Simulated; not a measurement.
All cells: G0W0@PBE, full frequency by contour deformation, hard PAW set made for 700 eV, band sums completed; response cutoff 200 eV, empty bands to 110 eV before completion, primitive cells on a 4×4×4 mesh, no spin-orbit coupling. Band edges are those of the mesh. The build that completes the sums treats q → 0 its own way. The mesh is coarse, the sums aren't at the basis limit and many cells are compressed or hypothetical, so the values aren't those of the ambient crystals.

**Question.** Order these cells by the renormalisation factor Z of the valence edge, smallest first.
A.
```xyz
2
Lattice="0.0000 2.8564 2.8564 2.8564 0.0000 2.8564 2.8564 2.8564 0.0000" Properties=species:S:1:pos:R:3 pbc="T T T"
Ca    0.0000    0.0000    0.0000
Se    2.8564    2.8564    2.8564
```
B.
```xyz
4
Lattice="0.0000 2.9300 2.9300 2.9300 0.0000 2.9300 2.9300 2.9300 0.0000" Properties=species:S:1:pos:R:3 pbc="T T T"
Bi    0.0000    0.0000    0.0000
F     1.4650    1.4650    1.4650
F     2.9300    2.9300    2.9300
F     4.3950    4.3950    4.3950
```
C.
```yaml
crystal:
  lattice:
    - [0.00000, 2.54840, 2.54840]
    - [2.54840, 0.00000, 2.54840]
    - [2.54840, 2.54840, 0.00000]
  atoms:
    - { symbol: Ba, position: [0.00000, 0.00000, 0.00000] }
    - { symbol: O, position: [0.50000, 0.50000, 0.50000] }
```

**Answer.** B (0.69), C (0.75), A (0.78).

This ran on a trial build of the method. Model cells at fixed atoms, which needn't be the relaxed known crystals.
